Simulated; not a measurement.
# Te: is the k mesh converged?

Te in the trigonal chain structure, in a typed cell, not relaxed.

```
CELL_PARAMETERS angstrom
2.25500 -3.90577 0.00000
2.25500 3.90577 0.00000
0.00000 0.00000 5.96000
ATOMIC_POSITIONS crystal
Te 0.26900 0.00000 0.33333
Te 0.00000 0.26900 0.66667
Te 0.73100 0.73100 0.00000
```

Computed with an electronic-structure code (plane-wave DFT, scalar-relativistic): PBE; the program hand-made PAW at 640 eV; k mesh 6×6×4; fixed occupations; no spin. Harmonic phonons by linear response, frequencies in cm⁻¹, imaginary ones marked i; at Γ the three translations are left out and no LO–TO term is added.

Caveats: coarse k mesh; narrow gap, sensitive to the k mesh; the program warns that the mesh is coarse for the field response.

At 35.00 Å³ an atom it gives top Γ mode (cm⁻¹) 129; lowest Γ mode (cm⁻¹) 81; mean ε∞ 34.32.

Repeat on 8×8×6. Do the numbers hold?


```tsv
k mesh	cutoff (eV)	volume (Å³/atom)	top Γ mode (cm⁻¹)	lowest Γ mode (cm⁻¹)	mean ε∞
8×8×6	640	35.00	129	81	37.20
```

Not yet: the mean ε∞ moves by about 2.88 between the meshes.
